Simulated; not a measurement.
Level of theory: DFT PBE, scalar-relativistic, plane waves, PAW. The screen uses 420 eV, coarse Γ-centred meshes (up to 0.6 Å⁻¹ on the start cell), Gaussian smearing of 0.2 eV, tolerances of 0.08 eV/Å and 0.8 GPa and 16 steps at most, with the symmetry of each start kept. No spin polarisation. Energies are free energies per atom, good to about 0.1 eV/atom between metallic cells, end volumes are rough, and groups of ends are read at 0.1 Å.

Two trial cells of ZrInTe3, not yet relaxed:

A.

Space group R3m:H (No. 160). a = 4.050 Å, b = 4.050 Å, c = 29.400 Å, α = 90.00°, β = 90.00°, γ = 120.00°
```
atom  site  symmetry       x       y       z
  Zr    3a        3m  0.3333  0.6667  0.0617
  In    3a        3m  0.3333  0.6667  0.2647
  Te    3a        3m  0.0000  0.0000  0.2050
  Te    3a        3m  0.6667  0.3333  0.1203
  Te    3a        3m  0.0000  0.0000  0.0000
```

B.

Space group R-3m:H (No. 166). a = 6.252 Å, b = 6.252 Å, c = 15.255 Å, α = 90.00°, β = 90.00°, γ = 120.00°
| atom | site | symmetry | x | y | z |
| --- | --- | --- | --- | --- | --- |
| Zr | 3a | -3m | 0.0000 | 0.0000 | 0.0000 |
| In | 3b | -3m | 0.3333 | 0.6667 | 0.1667 |
| Te | 9d | .2/m | 0.1667 | 0.3333 | 0.8333 |

Task: Which is lower as given, and which after relaxing?

Result: As given, A is lower by 0.76 eV/atom. Relaxed, A is lower by 0.26 eV/atom, so the order holds. A goes from R3m at 27.8 Å³/atom to R3m at 31.5 Å³/atom and gains 0.08 eV/atom. B goes from R-3m at 34.4 Å³/atom to R-3m at 35.1 Å³/atom and gains 0.59 eV/atom. The closest pair in A goes from Zr–Te at 2.91 Å to In–Te at 2.85 Å. The closest pair in B goes from Zr–Te at 3.12 Å to Zr–Te at 2.84 Å. At the end: counting Te atoms around In and Zr (those within 1.25 times the shortest such distance or 1.15 times the sum of covalent radii, 1.27 where that leaves under three; a plus sign parts nearer from farther groups; the shortest distance is added where it exceeds 1.18 times the sum of covalent radii), A has Zr 6, In 3+3 and B has Zr 6, In 6+6 from 3.6 Å.

No dispersion correction is applied, so the spacing and binding between layers, chains or molecules are poorly described (R3m), and this can change margins and order among such cells. Spin–orbit coupling, which can matter for Te, is left out.

Cost: of two of the runs behind this (PBE cell relaxation; inputs of 5 atoms), the shorter took 15 s of wall time and the longer 30 s, on one thread of AMD EPYC 9R45 (Zen 5). Launch command: `dft run input.yaml --threads 1 --pin off --max-ram 2560MiB --backend cpu --events-out ev --progress --plain --runs-dir out`. The hosts were shared, so the times are rough. The program was a development build.
